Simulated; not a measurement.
Theory: DFT PBE, scalar-relativistic, plane waves, PAW. The screen uses 420 eV, coarse Γ-centred meshes (up to 0.6 Å⁻¹ on the start cell), Gaussian smearing of 0.2 eV, tolerances of 0.08 eV/Å and 0.8 GPa and 16 steps at most, with the symmetry of each start kept. Magnetic atoms start with parallel moments. Energies are free energies per atom, good to about 0.1 eV/atom between metallic cells, end volumes are rough, and groups of ends are read at 0.1 Å.

Two trial cells of FeRe2Ge2P, not yet relaxed:

A.

```cif
data_structure
_symmetry_space_group_name_H-M 'P-4m2'
_symmetry_Int_Tables_number 115
_cell_length_a 4.0241
_cell_length_b 4.0241
_cell_length_c 6.8159
_cell_angle_alpha 90.000
_cell_angle_beta 90.000
_cell_angle_gamma 90.000
_cell_volume 110.37
loop_
_atom_site_label
_atom_site_type_symbol
_atom_site_symmetry_multiplicity
_atom_site_Wyckoff_symbol
_atom_site_fract_x
_atom_site_fract_y
_atom_site_fract_z
_atom_site_occupancy
Fe1 Fe 1 a 0.00000 0.00000 0.00000 1
Re1 Re 2 g 0.50000 0.00000 0.83276 1
Ge1 Ge 2 g 0.50000 0.00000 0.31831 1
P1 P 1 b 0.50000 0.50000 0.00000 1
```

B.

```cif
data_structure
_symmetry_space_group_name_H-M 'R-3m:H'
_symmetry_Int_Tables_number 166
_cell_length_a 4.6807
_cell_length_b 4.6807
_cell_length_c 16.3365
_cell_angle_alpha 90.000
_cell_angle_beta 90.000
_cell_angle_gamma 120.000
_cell_volume 309.97
loop_
_atom_site_label
_atom_site_type_symbol
_atom_site_symmetry_multiplicity
_atom_site_Wyckoff_symbol
_atom_site_fract_x
_atom_site_fract_y
_atom_site_fract_z
_atom_site_occupancy
Fe1 Fe 3 a 0.00000 0.00000 0.00000 1
Re1 Re 6 c 0.66667 0.33333 0.07981 1
Ge1 Ge 6 c 0.33333 0.66667 0.26759 1
P1 P 3 b 0.33333 0.66667 0.16667 1
```

Question: Which is lower as given, and which after relaxing?

Answer: As given, A is lower by 2.53 eV/atom. Relaxed, A is lower by 0.35 eV/atom, so the order holds. A goes from P-4m2 at 18.4 Å³/atom to P-4m2 at 14.1 Å³/atom and gains 0.60 eV/atom. B goes from R-3m at 17.2 Å³/atom to R-3m at 14.0 Å³/atom and gains 2.78 eV/atom. The closest pair in A goes from Fe–Re and Re–P at 2.31 Å to Fe–P at 2.32 Å. The closest pair in B goes from Ge–P at 1.65 Å to Fe–Ge at 2.39 Å. At the end: counting Ge or P atoms around Fe and Re (for each partner element, those within 1.25 times its shortest distance or 1.15 times the sum of covalent radii, where it is the nearest in units of that sum or under 1.3), A has Fe 4, Re 7 and B has Fe 6, Re 7.

These runs have no spin–orbit coupling, which can matter for Re. Other magnetic orders may lie lower.

Time and hardware: of two of the runs behind this (PBE cell relaxation; inputs of 6 atoms), the shorter needed 10 min of wall time and the longer 18 min, on one thread of Intel Xeon at 2.5 GHz (Skylake/Cascade Lake). Launch command: `dft run input.yaml --threads 1 --pin off --max-ram 2560MiB --backend cpu --events-out ev --progress --plain --runs-dir out`. The hosts were shared, so the times are rough. The program was a development build.
